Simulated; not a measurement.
The calculation used DFT PBE, scalar-relativistic, plane waves, PAW. Settings: cutoff 420 eV, Γ-centred meshes spaced at most about 0.3 Å⁻¹, and about 0.25 Å⁻¹ or finer for metals (2π included), Gaussian smearing. No spin polarisation.

These are static total energies at zero pressure.

Two forms of Ta3W2 were relaxed alike.

A. Space group Fmmm (No. 69), orthorhombic, a = 3.242 Å, b = 4.645 Å, c = 22.963 Å. Ta on a site of symmetry mm2 has 2 W at 2.79 Å, 6 Ta at 2.83–2.89 Å, 4 Ta at 3.24–3.33 Å and 2 W at 3.25 Å; around Ta on a site of symmetry mmm lie 8 Ta at 2.83–2.89 Å and 6 Ta at 3.24–3.33 Å; around W lie 6 W at 2.71–2.83 Å, 2 Ta at 2.79 Å, 4 W at 3.18–3.24 Å and 2 Ta at 3.25 Å.

B. Space group Fmmm (No. 69), orthorhombic, a = 3.250 Å, b = 4.654 Å, c = 22.840 Å. Ta on a site of symmetry mmm is surrounded by 4 W at 2.78 Å, 4 Ta at 2.84 Å, 4 W at 3.24 Å and 2 Ta at 3.25 Å; around Ta on a site of symmetry mm2 lie 2 W at 2.78 Å, 6 Ta at 2.84–2.89 Å, 2 W at 3.24 Å and 4 Ta at 3.25–3.34 Å; W has 4 Ta at 2.78 Å, 4 W at 2.84 Å, 4 Ta at 3.24 Å and 2 W at 3.25 Å.

Task: Which form is favoured at zero pressure, and by what margin per atom?

Result: B is lower, by 13 meV/atom. A has Ta and W ordered on bcc sites, space group Fmmm (No. 69), 17.3 Å³/atom and no gap on its mesh; B has Ta and W ordered on bcc sites, space group Fmmm (No. 69), 17.3 Å³/atom and no gap. Both come from invented guesses. Shaken at random and relaxed again, A came back. Shaken at random and relaxed again, B came back. The lowest form computed isn't among them: it has Ta and W ordered on bcc sites, space group I4/mmm (No. 139), 17.3 Å³/atom and lies 38 meV/atom below the best shown. Checks on A: no imaginary mode at Γ (other wave vectors untested).

The k mesh leaves some 4 meV/atom of noise in the energy of each metallic cell. These runs have no spin–orbit coupling, which can matter for Ta and W.

Some candidate types were left out of the draw beforehand, so a known form may be missing.
